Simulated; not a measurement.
## Structure relaxation of BaC3

Computed with DFT PBE, scalar-relativistic, plane waves, PAW. Cutoff 420 eV, Γ-centred k mesh, Gaussian smearing, no spin polarisation in the final step.

The start puts BaC3 on the BiF3 (D0_3) structure type (Fm-3m, No. 225), with Ba in place of Bi, C in place of F, at a guessed volume.

```
CELL_PARAMETERS angstrom
0.00000 3.25490 3.25490
3.25490 0.00000 3.25490
3.25490 3.25490 0.00000
ATOMIC_POSITIONS crystal
Ba 0.00000 0.00000 0.00000
C 0.50000 0.50000 0.50000
C 0.25000 0.25000 0.25000
C 0.75000 0.75000 0.75000
```

Cell and atoms relax at zero pressure; the relaxation can't lower the symmetry of the start. After a coarse first stage the cell is made exact in the group found at 0.06 Å.

The zero of energy is the elements' standard structures at the same level; no fitted shifts are applied.

(1) What does it relax into?

(2) What are its volume, energy, density and gap?

## Answers

(1) It keeps Fm-3m (No. 225). The result has the BiF3 (D0_3) structure. Conventional cell: a = 6.162 Å. Around Ba lie 8 C at 2.67 Å and 6 C at 3.08 Å; around C on Wyckoff site b (1 atom of the primitive cell) lie 8 C at 2.67 Å and 6 Ba at 3.08 Å; around C on Wyckoff site c (2 atoms of the primitive cell) lie 4 Ba at 2.67 Å, 4 C at 2.67 Å and 6 C at 3.08 Å.

```
Ba C
1.0
     0.00000    3.08122    3.08122
     3.08122    0.00000    3.08122
     3.08122    3.08122    0.00000
Ba C
1 3
Direct
  0.00000 0.00000 0.00000
  0.50000 0.50000 0.50000
  0.25000 0.25000 0.25000
  0.75000 0.75000 0.75000
```

(2) The volume per atom is 14.63 Å³, the density is 4.92 g/cm³ and the energy over the elements is 3.25 eV/atom. The gap on the 14×14×14 mesh is 0 eV (a metal).

The final run used a 14×14×14 mesh on its 4-atom cell and 0.10 eV smearing. The k mesh leaves about 4 meV/atom of noise in metals. A structure relaxed within its symmetry needn't be a true minimum.

Cost: 4 runs of about 0.69 core-minutes in all, on Arm Neoverse V1 (shared hosts).